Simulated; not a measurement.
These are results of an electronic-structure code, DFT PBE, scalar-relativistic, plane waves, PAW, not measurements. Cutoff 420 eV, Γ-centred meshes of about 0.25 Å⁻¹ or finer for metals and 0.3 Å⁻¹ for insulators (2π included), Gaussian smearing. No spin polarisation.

Temperature and zero-point effects are left out.

Two forms of Ga2PdS2 were relaxed alike.

A.

Space group P-3m1 (No. 164). a = 3.510 Å, b = 3.510 Å, c = 9.880 Å, α = 90.00°, β = 90.00°, γ = 120.00°
| atom | site | symmetry | x | y | z |
| --- | --- | --- | --- | --- | --- |
| Ga | 2d | 3m. | 0.3333 | 0.6667 | 0.8241 |
| Pd | 1a | -3m. | 0.0000 | 0.0000 | 0.0000 |
| S | 2c | 3m. | 0.0000 | 0.0000 | 0.7005 |

B.

Space group I4/mmm (No. 139). a = 3.421 Å, b = 3.421 Å, c = 16.893 Å, α = 90.00°, β = 90.00°, γ = 90.00°
```tsv
atom	site	symmetry	x	y	z
Ga	4e	4mm	0.5000	0.5000	0.0921
Pd	2a	4/mmm	0.0000	0.0000	0.0000
S	4e	4mm	0.0000	0.0000	0.1429
```

Task: Which would you expect to be lower, and how large is the difference?

Result: A is lower, by 178 meV/atom. A has space group P-3m1 (No. 164), 21.1 Å³/atom and no gap on its mesh; B has space group I4/mmm (No. 139), 19.8 Å³/atom and no gap. Counting S atoms around Ga and Pd (those within 1.25 times the shortest such distance or 1.15 times the sum of covalent radii, 1.27 where that leaves under three; the shortest distance is added where it exceeds 1.18 times the sum of covalent radii), A has Ga 3, Pd 2 from 3.0 Å and B has Ga 4, Pd 2. In A, around Ga lie 3 S at 2.37 Å and 3 Pd at 2.67 Å; Pd is surrounded by 6 Ga at 2.67 Å, 2 S at 2.96 Å and 6 Pd at 3.51 Å; S has 3 Ga at 2.37 Å and 1 Pd at 2.96 Å. In B, Ga is surrounded by 4 S at 2.57 Å and 4 Pd at 2.88 Å; Pd is surrounded by 2 S at 2.41 Å and 8 Ga at 2.88 Å; around S lie 1 Pd at 2.41 Å and 4 Ga at 2.57 Å. Both come from trial cells of a structure search.

Weakly bound directions are ill-defined at this level, which has no dispersion term (P-3m1, I4/mmm), and this can change margins and order among such cells. Trial moments fell under 0.15 μB along the way in P-3m1 and I4/mmm; another start might hold them. A has imaginary phonons (to 52i cm⁻¹), so it is a saddle point at this level. Other cells relaxed within their symmetry can be saddle points.

Wall time of the runs, where recorded: PBE single point (4 runs, 5 atoms), 6.4 to 19 s each on one thread; PBE cell relaxation (2 runs, 5 atoms), 40 s to 2.3 min each on one thread; PBE phonon run, 2.6 min on 3 threads. They ran on Intel Xeon 6975P-C (Granite Rapids). Launch command of the longest: `dft run input.yaml --threads 3 --pin off --max-ram 7680MiB --backend cpu --events-out ev --progress --plain --runs-dir out`. This isn't a like-for-like benchmark. The hosts were shared, so the times are rough. The program was a development build.
